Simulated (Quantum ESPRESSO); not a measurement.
**TaSe2 in Quantum ESPRESSO: the effect of functional**

Crystal: TaSe2.

```
Ta Se
1.0
     0.00000    3.18769    3.18769
     3.18769    0.00000    3.18769
     3.18769    3.18769    0.00000
Ta Se
1 2
Direct
  0.00000 0.00000 0.00000
  0.25000 0.25000 0.25000
  0.75000 0.75000 0.75000
```

Measurements of this composition are mostly on another form, of space group No. 194.

Alike in all runs:

- Program: Quantum ESPRESSO 7.5
- Task: single point
- Potentials or basis: PseudoDojo 0.4.1 SR PBE standard
- Cutoff: 1170 eV
- Density cutoff: 4680 eV
- k mesh: 5 × 5 × 5
- Occupations: gaussian, width 0.05 eV
- Spin: collinear spin, ferromagnetic start
- Starting moments: [1.0, 0.0, 0.0] μB
- Hubbard terms: Ta d U = 3 eV

| functional | pressure (GPa) |
| --- | --- |
| LDA | -4.6 |
| PBEsol | -1.5 |
| PBE | 2.8 |
| revPBE | ? |
| RPBE | 5.4 |
| PW91 | 2.8 |

What does the run with functional revPBE give?

Pressure 4.7 GPa.

Caveats: the potentials were made for another functional, which shifts forces and pressure (some runs).

Wall times with 3 atoms in the input: LDA+U single point, 59 s; RPBE+U single point, 61 s; revPBE+U single point, 67 s; PBEsol+U single point, 69 s; PBE+U single point, 89 s; PW91+U single point, 98 s. They ran on 2 MPI ranks of Arm Neoverse V1. This isn't a like-for-like benchmark. The hosts were shared with other jobs, which can slow a run.
